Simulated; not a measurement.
**SbTeAu: reading a single point**

```
Au Sb Te
1.0
     6.57203    0.14542   -0.10389
     0.14542    6.49170    0.13922
    -0.10389    0.13922    6.51487
Au Sb Te
4 4 4
Cartesian
  0.2037 6.1415 0.2944
  3.1397 0.2856 2.9243
  3.3709 3.6773 0.0693
  0.2435 3.2721 3.4334
  4.5089 4.5406 3.9401
  6.2028 2.6198 0.8688
  0.8563 5.7898 2.6974
  2.1935 0.9586 5.4946
  2.5229 2.5455 2.2176
  0.8573 4.1770 5.6751
  5.3366 1.2504 3.7155
  4.4594 5.5652 0.8109
```

Single point with r2SCAN, no spin polarisation. Cutoff 500 eV, PAW datasets, 3×3×3 (shifted by 0, 0.5, 0 steps) k mesh, fermi-dirac filling (width 0.1 eV).

Question: Give the Bader charges.

Answer: Bader charges in e: Sb +0.31 to +0.58, Te +0.02 to +0.25, Au -0.60 to -0.51. In the mean Sb gives up most and Au takes most.

Question: Is it stable against the elements?

Answer: 0.48 eV an atom against the elements' usual phases (free molecules for gases, crystals otherwise, with no correction for O₂ or N₂), so at this geometry it isn't bound against them. Relaxing would lower it.

Question: Is there a gap?

Answer: It is a metal on this mesh, though the bands barely overlap, with about 3.7 states/eV a cell as the mean within 0.25 eV of the Fermi level, mostly Sb p (49 %) and Te p (25 %).

Question: What does the stress say?

Answer: The pressure is 21.2 GPa (compression positive), so with the atoms held at these fractions the cell would first expand; the forces are large, so a full relaxation may end otherwise. The principal stresses 17.1, 20.4, 25.9 GPa differ, so its shape would change too.

Origin: a cell with some sites substituted, so it need not be a known compound. Caveats: the k mesh is coarse if the cell is a metal; atoms or cell far from equilibrium.

Cost: the run behind this (12 atoms in its input) took 2.4 min of wall time on 2 threads (processor not recorded). The program was a development build.
